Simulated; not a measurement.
Input deck for the program, then the block of the output on the nuclei.

The cell is a structure deposited in the COD, relaxed with PBE at fixed cell and then changed (z compressed by 1 %, ions relaxed).

```yaml
crystal:
  lattice:
    - [0.0, 2.93435, 2.9050065]
    - [2.93435, 0.0, 2.9050065]
    - [2.93435, 2.93435, 0.0]
  atoms:
    - { symbol: In, position: [0.0, 0.0, 0.0] }
    - { symbol: P, position: [0.25, 0.25, 0.25] }
kpoints:
  mp_grid: { grid: [13, 13, 13] }
scf:
  occupations: { method: fermi_dirac, width: 0.02 }
hamiltonian:
  xc: pbe
  pseudopotentials: { kind: paw }
output:
  forces: true
  stress: true
  populations: true
  efg: { quadrupole_moments_barn: { In: 0.772 }, contact_densities: true }
  write_density: true
  write_potential: true
  elf: true
  volumetric_format: npy
relax:
  f_tol: 0.02
  max_steps: 60
```

```sh
dft run input.yaml --threads 1 --pin off --max-ram 3072MiB --backend cpu --events-out ev --progress --plain --runs-dir out
```

The run relaxes the ions first, and the block belongs to the relaxed positions.

Of the output, the block on the nuclei alone is shown; the set-up, the SCF iterations, energies, forces and stress are cut. One atom of each set with nearly equal values is shown.

```
--- PAW observables at the nuclei: V_zz in 10²¹ V/m², potentials from the cell's mean, atoms counted from 1 ---
  atom   1  In V_zz =    +0.399132   η = 0.0000   by run symmetry: allowed   C_q = +7.4506 MHz
            electrostatic potential = -7936.622321 V   contact ρ = 1133002.385555 e/Å³
  atom   2  P  V_zz =    -0.127693   η = 0.0000   by run symmetry: allowed
            electrostatic potential = -1495.358968 V   contact ρ = 16020.349340 e/Å³
```

The relaxation (1 step) took 19 s of wall time (16 s of CPU time) and 0.56 GiB at its peak, on 1 thread of Intel Xeon Platinum 8488C (Sapphire Rapids) (x86_64; 16 cores open to the job, memory cap 3.0 GiB, no GPU), a shared host with a load of 0.4 a core.

Without spin–orbit coupling (the program notes it for In) the gradients can shift by some per cent, and by up to a factor of two, as the program warns.
